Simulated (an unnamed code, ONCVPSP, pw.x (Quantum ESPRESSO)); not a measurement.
**boron: does the ONCV potential hold in the solid?**

| Quantity | Value |
| --- | --- |
| Element | B (Z = 5) |
| Generator | ONCVPSP 4.0.1.1 (patched build) |
| Type | optimised norm-conserving Vanderbilt (ONCV) |
| Functional | PBEsol |
| Relativity | scalar-relativistic |
| Frozen core | [He] |
| Valence charge | 3 |
| Reference configuration | 2s1.75 2p1.25 |
| Partial waves | 2s: rc 1.65 bohr, ncon 4, nbas 9, qcut 4.8 1/bohr, local; 2p: rc 2.90 bohr, ncon 4, nbas 7, qcut 5.7 1/bohr, 3 projectors, debl 1.6 Ha |
| Local potential | the s channel |
| Core correction | Teter function, fcfact 5.5, rcfact 1.75 |

Atomic tests: cutoffs needed: 8.8 Ha and 13 Ha (the cutoffs (Ha) at which the residual kinetic energy of the hardest occupied pseudo-wave falls to 1 and 0.1 mHa per electron); ghost test: no bound ghost flagged; no localised positive-energy state flagged; largest excitation error: +167 meV (all-electron minus pseudo) for 2s1 2p0, out of 4 test configurations.

Crystal test: fcc B in pw.x 7.5, no spin, 18³ k-points, Fermi–Dirac smearing 0.01 Ry, cutoffs 50/200 Ry. The reference is all-electron LAPW (unnamed code) with the same functional, mesh and smearing; V0 and B0 come from Birch–Murnaghan fits to the pressures at five volumes. Errors are pseudo minus all-electron; Δ is the rms difference of the E(V) curves that follow from these fits, minima aligned, over ±6 % about the mean V0. Mesh and smearing are coarse, so the numbers serve the comparison and aren't converged zero-temperature values; the lattice is a test structure that the element need not adopt.

```
V (Å³/atom)  P all-electron (GPa)  P pseudo (GPa)
      5.544                 15.12           -4.44
      5.690                  6.84          -10.89
      5.836                 -0.51          -16.61
      5.982                 -7.04          -21.70
      6.128                -12.83          -26.21
```

All-electron: a0 = 2.856 Å (V0 = 5.83 Å³/atom), B0 = 278.7 GPa.

Pseudopotential: mean pressure error (GPa): -16.29. The pressure does not cross zero within the volumes sampled, so no fit is given. The largest radius (2.90 bohr) exceeds half the bond length (1.91 bohr), so the spheres overlap, which is one possible source of error among others. This is a poor potential for the solid.

**Question.** At the middle volume, how do free energy and pressure move when the wave cutoff is lowered (ecutrho kept at four times it)?

**Answer.**

```csv
cutoff (Ry),shift of F (meV/atom),shift of P (GPa)
22,+10.3,-0.78
30,+2.9,-0.05
40,+0.3,-0.06
```

Input at the middle volume:

```
&control
  calculation='scf', prefix='x', pseudo_dir='./', outdir='./tmp', tstress=.true., disk_io='low'
/
&system
  ibrav=0, nat=1, ntyp=1, ecutwfc=50, ecutrho=200, nbnd=8,
  occupations='smearing', smearing='fd', degauss=0.01
/
&electrons
  conv_thr=1e-09, mixing_beta=0.4, electron_maxstep=70
/
ATOMIC_SPECIES
B 1.0 B.UPF
CELL_PARAMETERS angstrom
  0.00000000 1.42898750 1.42898750
  1.42898750 0.00000000 1.42898750
  1.42898750 1.42898750 0.00000000
ATOMIC_POSITIONS crystal
B 0.0000 0.0000 0.0000
K_POINTS automatic
18 18 18 0 0 0
```

```bash
pw.x < B.scf.in > B.scf.out
```

Lines of the output:

```
Message from routine setup:
     using ibrav=0 with symmetry is DISCOURAGED, use correct ibrav instead
     lattice parameter (alat)  =       3.8189  a.u.
     unit-cell volume          =      39.3833 (a.u.)^3
     number of electrons       =         3.00
     number of Kohn-Sham states=            8
     kinetic-energy cutoff     =      50.0000  Ry
     charge density cutoff     =     200.0000  Ry
     scf convergence threshold =      1.0E-09
     Exchange-correlation= PBESOL
     number of k points=   195  Fermi-Dirac smearing, width (Ry)=  0.0100
     iteration #  1     ecut=    50.00 Ry     beta= 0.40
     total energy              =      -6.29402302 Ry
     estimated scf accuracy    <       0.00339979 Ry
     iteration #  2     ecut=    50.00 Ry     beta= 0.40
     total energy              =      -6.29364068 Ry
     estimated scf accuracy    <       0.00114095 Ry
     iteration #  3     ecut=    50.00 Ry     beta= 0.40
     total energy              =      -6.29366785 Ry
     estimated scf accuracy    <       0.00000253 Ry
     iteration #  4     ecut=    50.00 Ry     beta= 0.40
     total energy              =      -6.29366799 Ry
     estimated scf accuracy    <       0.00000002 Ry
     iteration #  5     ecut=    50.00 Ry     beta= 0.40
     the Fermi energy is    14.6479 ev
!    total energy              =      -6.29366799 Ry
     estimated scf accuracy    <          3.8E-10 Ry
     smearing contrib. (-TS)   =      -0.00094309 Ry
     The total energy is F=E-TS. E is the sum of the following terms:
     one-electron contribution =       4.40651864 Ry
     hartree contribution      =       0.01315929 Ry
     xc contribution           =      -3.07208379 Ry
     ewald contribution        =      -7.64031905 Ry
     convergence has been achieved in   5 iterations
          total   stress  (Ry/bohr**3)                   (kbar)     P=     -166.14
```

The run at the middle volume (195 k-points, 5 iterations) took about 6.3 s on one core of a shared host (Neoverse-N1, 64 threads, 124 GiB, load 46).
